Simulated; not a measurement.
What does the program print for the nuclei with this input?

The cell is a diffraction structure from the COD, ions relaxed with PBE at fixed cell.

```yaml
crystal:
  lattice:
    - [7.5003, 0.0, 0.0]
    - [0.0, 8.1774, 0.0]
    - [-3.7058903927, 0.0, 9.1100824034]
  atoms:
    - { symbol: Na, position: [0.2847472122, 0.0166657718, 0.2862088267] }
    - { symbol: Na, position: [0.7152527878, 0.5166657718, 0.2137911733] }
    - { symbol: Na, position: [0.7152527878, 0.9833342282, 0.7137911733] }
    - { symbol: Na, position: [0.2847472122, 0.4833342282, 0.7862088267] }
    - { symbol: In, position: [0.7474152901, 0.9974187538, 0.250707897] }
    - { symbol: In, position: [0.2525847099, 0.4974187538, 0.249292103] }
    - { symbol: In, position: [0.2525847099, 0.0025812462, 0.749292103] }
    - { symbol: In, position: [0.7474152901, 0.5025812462, 0.750707897] }
    - { symbol: P, position: [0.6701838377, 0.2194036104, 0.9547445735] }
    - { symbol: P, position: [0.3298161623, 0.7194036104, 0.5452554265] }
    - { symbol: P, position: [0.3298161623, 0.7805963896, 0.0452554265] }
    - { symbol: P, position: [0.6701838377, 0.2805963896, 0.4547445735] }
    - { symbol: P, position: [0.9236278927, 0.7511219255, 0.5366602105] }
    - { symbol: P, position: [0.0763721073, 0.2511219255, 0.9633397895] }
    - { symbol: P, position: [0.0763721073, 0.2488780745, 0.4633397895] }
    - { symbol: P, position: [0.9236278927, 0.7488780745, 0.0366602105] }
    - { symbol: O, position: [0.036779382, 0.087966828, 0.3755946895] }
    - { symbol: O, position: [0.963220618, 0.587966828, 0.1244053105] }
    - { symbol: O, position: [0.963220618, 0.912033172, 0.6244053105] }
    - { symbol: O, position: [0.036779382, 0.412033172, 0.8755946895] }
    - { symbol: O, position: [0.8196509081, 0.7728674978, 0.3708407995] }
    - { symbol: O, position: [0.1803490919, 0.2728674978, 0.1291592005] }
    - { symbol: O, position: [0.1803490919, 0.2271325022, 0.6291592005] }
    - { symbol: O, position: [0.8196509081, 0.7271325022, 0.8708407995] }
    - { symbol: O, position: [0.619961871, 0.1051172941, 0.3954779573] }
    - { symbol: O, position: [0.380038129, 0.6051172941, 0.1045220427] }
    - { symbol: O, position: [0.380038129, 0.8948827059, 0.6045220427] }
    - { symbol: O, position: [0.619961871, 0.3948827059, 0.8954779573] }
    - { symbol: O, position: [0.8222889179, 0.8759169815, 0.0921824371] }
    - { symbol: O, position: [0.1777110821, 0.3759169815, 0.4078175629] }
    - { symbol: O, position: [0.1777110821, 0.1240830185, 0.9078175629] }
    - { symbol: O, position: [0.8222889179, 0.6240830185, 0.5921824371] }
    - { symbol: O, position: [0.5393260212, 0.0884931031, 0.8587683523] }
    - { symbol: O, position: [0.4606739788, 0.5884931031, 0.6412316477] }
    - { symbol: O, position: [0.4606739788, 0.9115068969, 0.1412316477] }
    - { symbol: O, position: [0.5393260212, 0.4115068969, 0.3587683523] }
    - { symbol: O, position: [0.6981971664, 0.2180265952, 0.1171995879] }
    - { symbol: O, position: [0.3018028336, 0.7180265952, 0.3828004121] }
    - { symbol: O, position: [0.3018028336, 0.7819734048, 0.8828004121] }
    - { symbol: O, position: [0.6981971664, 0.2819734048, 0.6171995879] }
    - { symbol: O, position: [0.8694055258, 0.1675767279, 0.9359313841] }
    - { symbol: O, position: [0.1305944742, 0.6675767279, 0.5640686159] }
    - { symbol: O, position: [0.1305944742, 0.8324232721, 0.0640686159] }
    - { symbol: O, position: [0.8694055258, 0.3324232721, 0.4359313841] }
kpoints:
  mp_grid: { grid: [3, 3, 3] }
scf:
  occupations: { method: fermi_dirac, width: 0.02 }
hamiltonian:
  xc: r2scan
  pseudopotentials: { kind: paw }
output:
  forces: true
  stress: true
  populations: true
  efg:
    quadrupole_moments_barn: { Na: 0.104, In: 0.772, O: -0.02558 }
    contact_densities: true
  write_density: true
  write_potential: true
  elf: true
  volumetric_format: npy
```

```sh
dft run input.yaml --threads 4 --pin off --max-ram 8192MiB --backend cpu --events-out ev --progress --plain --runs-dir out
```

Of the output, the block on the nuclei alone is shown; the set-up, the SCF iterations, energies, forces and stress are cut. One atom of each set with nearly equal values is shown.

```
--- PAW observables at the nuclei: V_zz in 10²¹ V/m², potentials from the cell's mean, atoms counted from 1 ---
  atom   1  Na V_zz =    -0.897010   η = 0.4678   by run symmetry: allowed   C_q = -2.2557 MHz
            electrostatic potential = -979.925596 V   contact ρ = 5892.188541 e/Å³
  atom   5  In V_zz =    +1.071675   η = 0.8414   by run symmetry: allowed   C_q = +20.0048 MHz
            electrostatic potential = -7935.329274 V   contact ρ = 1132156.892029 e/Å³
  atom   9  P  V_zz =    +5.924350   η = 0.1370   by run symmetry: allowed
            electrostatic potential = -1488.270604 V   contact ρ = 15982.354902 e/Å³
  atom  13  P  V_zz =    +5.711694   η = 0.1427   by run symmetry: allowed
            electrostatic potential = -1488.388685 V   contact ρ = 15982.100098 e/Å³
  atom  17  O  V_zz =    +9.491879   η = 0.6405   by run symmetry: allowed   C_q = -5.8709 MHz
            electrostatic potential = -620.882299 V   contact ρ = 2151.418555 e/Å³
  atom  21  O  V_zz =    +9.283678   η = 0.4969   by run symmetry: allowed   C_q = -5.7422 MHz
            electrostatic potential = -621.023986 V   contact ρ = 2151.336592 e/Å³
  atom  25  O  V_zz =    +8.945827   η = 0.6860   by run symmetry: allowed   C_q = -5.5332 MHz
            electrostatic potential = -620.809963 V   contact ρ = 2151.522795 e/Å³
  atom  29  O  V_zz =   +10.949497   η = 0.1010   by run symmetry: allowed   C_q = -6.7725 MHz
            electrostatic potential = -621.247862 V   contact ρ = 2150.426163 e/Å³
  atom  33  O  V_zz =   +10.736199   η = 0.2127   by run symmetry: allowed   C_q = -6.6406 MHz
            electrostatic potential = -621.131072 V   contact ρ = 2150.600571 e/Å³
  atom  37  O  V_zz =    +9.382604   η = 0.3799   by run symmetry: allowed   C_q = -5.8033 MHz
            electrostatic potential = -620.871327 V   contact ρ = 2151.527327 e/Å³
  atom  41  O  V_zz =   +13.449271   η = 0.4149   by run symmetry: allowed   C_q = -8.3187 MHz
            electrostatic potential = -619.716500 V   contact ρ = 2150.012757 e/Å³
```

Hardware: 4 threads of Arm Neoverse N1 (aarch64; 56 cores open to the job, memory cap 8.0 GiB, no GPU), a shared host with a load of 0.9 a core. Wall time 2.4 min, CPU time 9.3 min, peak memory 4.1 GiB.

The largest force is 0.6 eV/Å, so the atoms aren't at the calculated equilibrium and relaxing them would move these values. Without spin–orbit coupling (the program notes it for In) the gradients can shift by some per cent, and by up to a factor of two, as the program warns.
